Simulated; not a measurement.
**Energy, volume and coordination in NdAs**

All numbers below come from DFT PBE, scalar-relativistic, plane waves, PAW, and for the lanthanide a 4f-in-core norm-conserving potential. All cells share a 660 eV cutoff and Γ-centred k meshes spaced at most about 0.3 Å⁻¹ (about 0.25 or finer for metals, 2π included). No spin polarisation.

All energies are static (0 K, no zero-point motion). Rows are sorted by volume; energies count from the lowest form computed. Coordination counts As atoms around Nd (those within 1.25 times the shortest such distance or 1.15 times the sum of covalent radii, 1.27 where that leaves under three; a plus sign parts nearer from farther groups). The table shows 5 of 7 forms computed.

```csv
row,form,source,atoms,coordination,V (Å³/atom),gap on mesh (eV),ΔE (meV/atom)
1,"caesium chloride type, Pm-3m","invented, matches a Materials Project cell",2,Nd 8,24.9,0,446
2,Cmmm,invented,2,Nd 4+4,25.7,0,388
3,Cmcm,invented,4,Nd 5+2,26.3,0,?
4,"rock salt type, Fm-3m",COD,2,Nd 6,27.4,0,0
5,"zinc blende type, F-43m",invented,2,Nd 4,37.2,1.37,521
```

The cell of row 3:

```xyz
4
Lattice="2.0177 -5.8009 0.0000 2.0177 5.8009 0.0000 0.0000 0.0000 4.4978" Properties=species:S:1:pos:R:3 pbc="T T T"
Nd    2.0177   -4.3254    1.1245
Nd    2.0177    4.3254    3.3734
As    2.0177   -1.3617    1.1245
As    2.0177    1.3617    3.3734
```

Question: How far above the lowest form does the open row lie?

Answer: 203 meV/atom, which puts it above row 4 and below row 2. Counting As atoms around Nd, row 3 has Nd 5+2 and the lowest form (row 4) has Nd 6.

The lowest form is a structure that the Crystallography Open Database (COD) lists.

Kohn–Sham gaps at this level usually fall short of measured ones. Cells relaxed within their symmetry can be saddle points. Some types were kept out of the candidates beforehand, so the set may lack a known form.

The lanthanide is trivalent by construction, without f bands, f moments or other valences.
